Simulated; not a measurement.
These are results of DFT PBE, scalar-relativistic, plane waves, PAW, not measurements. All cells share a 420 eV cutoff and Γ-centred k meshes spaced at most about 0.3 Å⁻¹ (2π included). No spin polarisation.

These are static total energies at zero pressure.

Two relaxed structures of Cd₃SeS₂:

A. Space group P6_3mc (No. 186), hexagonal, a = 4.257 Å, c = 20.823 Å. Around Cd on its first site lie 4 S at 2.57–2.59 Å; Cd on its second site has 1 S at 2.57 Å and 3 Se at 2.65 Å; Cd on its third site has 3 S at 2.58 Å and 1 Se at 2.69 Å; Se has 4 Cd at 2.65–2.69 Å; S on its first site has 4 Cd at 2.57–2.58 Å; 1 more site not described.

B. Space group P3m1 (No. 156), trigonal, a = 4.252 Å, c = 10.428 Å. Cd on its first site has 3 S at 2.59 Å and 1 Se at 2.68 Å; Cd on its second site has 4 S at 2.57–2.59 Å; Cd on its third site is surrounded by 1 S at 2.56 Å and 3 Se at 2.65 Å; Se has 4 Cd at 2.65–2.68 Å; around S on its first site lie 4 Cd at 2.57–2.59 Å; 1 more site not described.

Task: Which form is favoured at zero pressure, and by what margin per atom?

Result: They are level within the accuracy (under 1 meV/atom apart). A has Se and S ordered on wurtzite sites, space group P6_3mc (No. 186), 27.2 Å³/atom and a gap of 0.73 eV on its mesh; B has Se and S ordered on zinc blende sites, space group P3m1 (No. 156), 27.2 Å³/atom and a gap of 0.66 eV. Both come from invented guesses. Shaken at random and relaxed again, A came back. Checks on A: no imaginary mode on a 2×2×1 q mesh.

Kohn–Sham gaps at this level usually fall short of measured ones. Cells without such a test can be saddle points.
